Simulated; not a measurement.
**LaC₂ in the CaC2-type structure**

Level of theory: DFT, r²SCAN, scalar-relativistic, no spin polarisation; plane waves to 500 eV with PAW datasets, 12×12×12 k-mesh, Gaussian smearing of 0.05 eV; PAW files: the program's generated set soft_2.

```xyz
3
Lattice="-1.9774 1.9774 3.2861 1.9774 -1.9774 3.2861 1.9774 1.9774 -3.2861" Properties=species:S:1:pos:R:3 pbc="T T T"
La    0.0000    0.0000    0.0000
C     0.0000    0.0000    2.6424
C     0.0000    0.0000    3.9298
```

The start was a prototype's sites filled with these elements; the Crystallography Open Database holds the compound in this structure.

The cell has space group I4/mmm (read at 0.01 Å). In it the stress is 0.00, 0.00, 0.01, 0.00, 0.00, 0.00 GPa and the largest force component 0.006 eV/Å. Each change below starts from this cell, without further relaxation. Stress is in GPa, positive in compression, in the order xx, yy, zz, yz, xz, xy; energies are counted from the cell above and are free energies with the smearing's entropy, which match forces and stress in a metal.

Task: What happens when atom 2 (C) is moved by 0.02 Å along x?

Result: The energy changes by 0.9 meV per cell, and the force on it along the shift is -0.092 eV/Å (−F/u = 4.58 eV/Å²). Stress: 0.01, 0.01, -0.02, 0.00, -0.09, 0.00.
```tsv
atom	Fx (eV/Å)	Fy	Fz
La1	0.060	0.000	0.000
C2	-0.092	0.000	0.003
C3	0.032	0.000	-0.003
```

Task: What stress follows from an engineering strain of 3 % in xx, atoms carried along?

Result: -3.91, -2.18, -0.68, 0.00, 0.00, 0.00 GPa; the energy changes by 19.0 meV per cell.
```
atom  Fx (eV/Å)     Fy      Fz
 La1      0.000  0.000   0.000
  C2      0.000  0.000   0.011
  C3      0.000  0.000  -0.011
```
The change of the stress over the strain gives a clamped-atom stiffness of about 130 GPa for this component, a secant value that lies under the elastic constant in tension and over it in compression, by several per cent for each per cent of strain.
In a harmonic crystal the energy would rise by V(½Cε² − σ₀ε), with σ₀ the stress of the unstrained cell, = 18.8 meV, which matches.

Task: All atoms and the cell are disturbed at random:
```xyz
3
Lattice="-1.9382 2.0057 3.3191 2.0384 -1.8703 3.2980 1.9437 1.8758 -3.2377" Properties=species:S:1:pos:R:3 pbc="T T T"
La   -0.0287    0.0122    0.0266
C     0.0741   -0.0089    2.6556
C     0.0547    0.1321    3.9349
```
Give the energy change, the stress and the forces.

Result: 46.2 meV per cell; stress 0.57, 2.29, -1.57, -0.13, -0.61, -0.22 GPa.
```tsv
atom	Fx (eV/Å)	Fy	Fz
La1	0.283	-0.126	-0.290
C2	-0.315	0.366	0.049
C3	0.032	-0.241	0.241
```

These numbers lack spin–orbit coupling. The cell is a metal with an odd number of electrons, and spin polarisation wasn't tried.

Cost: 4 timed runs behind this (r2SCAN single point; inputs of 3 atoms) took 15 to 79 s of wall time each, on 2 threads of Intel Xeon Platinum 8259CL (Skylake/Cascade Lake). Launch command: `dft run input.yaml --threads 2 --pin off --max-ram 3072MiB --backend cpu --events-out ev --progress --plain --runs-dir out`. The hosts were shared with other jobs. The program was a development build.
